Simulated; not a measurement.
Wurtzite alloy of ZnO and CdO (24 of 48 Zn sites exchanged), 96 atoms

PAW, plane waves. PBEsol relaxation of cell lengths and atoms (angles held) at the single k point (¼, ¼, ¼) without its symmetry partners; single points on the relaxed atoms at the single k point (¼, ¼, ¼) without its symmetry partners, onto which points of the small cell's zone fold. Arrangement: unlike neighbours preferred. No spin–orbit coupling unless named.

Relaxed structure:

```yaml
crystal:
  lattice:
    - [10.24195, 0.00000, 0.00000]
    - [0.00000, 11.80119, 0.00000]
    - [0.00000, 0.00000, 10.92051]
  atoms:
    - { symbol: Cd, position: [0.17046, 0.08128, 0.25326] }
    - { symbol: Cd, position: [0.16642, 0.07867, 0.74238] }
    - { symbol: Cd, position: [0.99898, 0.33464, 0.74669] }
    - { symbol: Cd, position: [0.50754, 0.08551, 0.25806] }
    - { symbol: Cd, position: [0.50639, 0.08349, 0.74325] }
    - { symbol: Cd, position: [0.16719, 0.57857, 0.24647] }
    - { symbol: Cd, position: [0.16915, 0.58044, 0.74850] }
    - { symbol: Cd, position: [0.67109, 0.33160, 0.24641] }
    - { symbol: Cd, position: [0.67066, 0.33470, 0.75037] }
    - { symbol: Cd, position: [0.33330, 0.82845, 0.25081] }
    - { symbol: Cd, position: [0.33432, 0.82897, 0.75054] }
    - { symbol: Cd, position: [0.83148, 0.58138, 0.24892] }
    - { symbol: Cd, position: [0.66956, 0.83304, 0.24490] }
    - { symbol: Cd, position: [0.99964, 0.17259, 0.48782] }
    - { symbol: Cd, position: [0.99948, 0.16977, 0.00503] }
    - { symbol: Cd, position: [0.33606, 0.16647, 0.99610] }
    - { symbol: Cd, position: [0.00245, 0.66835, 0.50245] }
    - { symbol: Cd, position: [0.99776, 0.66506, 0.99401] }
    - { symbol: Cd, position: [0.49266, 0.41392, 0.49595] }
    - { symbol: Cd, position: [0.49177, 0.41660, 0.99976] }
    - { symbol: Cd, position: [0.65543, 0.66793, 0.50883] }
    - { symbol: Cd, position: [0.65916, 0.66475, 0.98808] }
    - { symbol: Cd, position: [0.83458, 0.92121, 0.50325] }
    - { symbol: Cd, position: [0.83444, 0.92125, 0.99435] }
    - { symbol: Zn, position: [0.00298, 0.33587, 0.24894] }
    - { symbol: Zn, position: [0.32644, 0.33480, 0.25274] }
    - { symbol: Zn, position: [0.33067, 0.33757, 0.74448] }
    - { symbol: Zn, position: [0.00286, 0.84002, 0.25007] }
    - { symbol: Zn, position: [0.99563, 0.83435, 0.74997] }
    - { symbol: Zn, position: [0.83488, 0.08462, 0.24815] }
    - { symbol: Zn, position: [0.83135, 0.07892, 0.74748] }
    - { symbol: Zn, position: [0.49356, 0.57978, 0.24829] }
    - { symbol: Zn, position: [0.49801, 0.58243, 0.74733] }
    - { symbol: Zn, position: [0.82890, 0.58525, 0.74933] }
    - { symbol: Zn, position: [0.66693, 0.83264, 0.75107] }
    - { symbol: Zn, position: [0.33446, 0.16817, 0.50225] }
    - { symbol: Zn, position: [0.16821, 0.41587, 0.49366] }
    - { symbol: Zn, position: [0.16705, 0.41707, 0.00142] }
    - { symbol: Zn, position: [0.66760, 0.16746, 0.49928] }
    - { symbol: Zn, position: [0.66949, 0.16450, 0.99758] }
    - { symbol: Zn, position: [0.33411, 0.66849, 0.49739] }
    - { symbol: Zn, position: [0.33298, 0.66863, 0.99843] }
    - { symbol: Zn, position: [0.17154, 0.91328, 0.50017] }
    - { symbol: Zn, position: [0.16892, 0.91032, 0.99949] }
    - { symbol: Zn, position: [0.83528, 0.41692, 0.49831] }
    - { symbol: Zn, position: [0.83620, 0.41233, 0.99851] }
    - { symbol: Zn, position: [0.49565, 0.91976, 0.50301] }
    - { symbol: Zn, position: [0.49660, 0.91799, 0.99596] }
    - { symbol: O, position: [0.99200, 0.17342, 0.20765] }
    - { symbol: O, position: [0.98541, 0.15912, 0.68799] }
    - { symbol: O, position: [0.33810, 0.17927, 0.19513] }
    - { symbol: O, position: [0.33542, 0.17980, 0.68400] }
    - { symbol: O, position: [0.16619, 0.40229, 0.18322] }
    - { symbol: O, position: [0.17625, 0.40963, 0.67293] }
    - { symbol: O, position: [0.99925, 0.68219, 0.19539] }
    - { symbol: O, position: [0.98669, 0.67229, 0.70484] }
    - { symbol: O, position: [0.68210, 0.15866, 0.17707] }
    - { symbol: O, position: [0.68404, 0.16303, 0.67797] }
    - { symbol: O, position: [0.48621, 0.41762, 0.20307] }
    - { symbol: O, position: [0.49048, 0.42164, 0.69824] }
    - { symbol: O, position: [0.34360, 0.65793, 0.17744] }
    - { symbol: O, position: [0.34637, 0.65853, 0.67624] }
    - { symbol: O, position: [0.15826, 0.91095, 0.17969] }
    - { symbol: O, position: [0.15344, 0.90271, 0.67945] }
    - { symbol: O, position: [0.84946, 0.41056, 0.17846] }
    - { symbol: O, position: [0.83391, 0.43293, 0.67807] }
    - { symbol: O, position: [0.65022, 0.65672, 0.18880] }
    - { symbol: O, position: [0.66392, 0.66697, 0.71123] }
    - { symbol: O, position: [0.49810, 0.91928, 0.17506] }
    - { symbol: O, position: [0.51241, 0.90797, 0.68241] }
    - { symbol: O, position: [0.84782, 0.92493, 0.19638] }
    - { symbol: O, position: [0.83098, 0.91384, 0.70586] }
    - { symbol: O, position: [0.18138, 0.07553, 0.45593] }
    - { symbol: O, position: [0.16563, 0.06823, 0.94383] }
    - { symbol: O, position: [0.00054, 0.35211, 0.43167] }
    - { symbol: O, position: [0.00335, 0.34664, 0.94568] }
    - { symbol: O, position: [0.49949, 0.08594, 0.46044] }
    - { symbol: O, position: [0.51403, 0.07846, 0.94428] }
    - { symbol: O, position: [0.31692, 0.32308, 0.43362] }
    - { symbol: O, position: [0.31528, 0.33771, 0.92477] }
    - { symbol: O, position: [0.18005, 0.57834, 0.44817] }
    - { symbol: O, position: [0.17922, 0.57745, 0.95054] }
    - { symbol: O, position: [0.01341, 0.84242, 0.43110] }
    - { symbol: O, position: [0.01258, 0.83901, 0.92946] }
    - { symbol: O, position: [0.81883, 0.09119, 0.42722] }
    - { symbol: O, position: [0.82459, 0.09433, 0.92633] }
    - { symbol: O, position: [0.67778, 0.32893, 0.44940] }
    - { symbol: O, position: [0.67495, 0.32810, 0.95329] }
    - { symbol: O, position: [0.48450, 0.58802, 0.42781] }
    - { symbol: O, position: [0.47978, 0.58721, 0.92574] }
    - { symbol: O, position: [0.33533, 0.83372, 0.45345] }
    - { symbol: O, position: [0.33377, 0.83259, 0.95229] }
    - { symbol: O, position: [0.82778, 0.57628, 0.44756] }
    - { symbol: O, position: [0.82973, 0.56714, 0.93097] }
    - { symbol: O, position: [0.65249, 0.84241, 0.44386] }
    - { symbol: O, position: [0.65351, 0.84160, 0.93200] }
```

Question: What are the mean bond lengths by pair (pairs within 1.2 times the sum of covalent radii, less contacts 15 % beyond the pair's median; cation–cation pairs of compounds aside; long ionic contacts are cut short by that bound)?

Answer: Cd–O 2.187 ± 0.016 Å (standard deviation, 96 bonds); O–Zn 1.976 ± 0.016 Å (standard deviation, 96 bonds).

Question: What gap lies between the top filled and the lowest empty level in the single points?

Answer: r²SCAN 1.49 eV (5.4 s on NVIDIA GB200). Away from Γ this isn't the crystal's band gap.
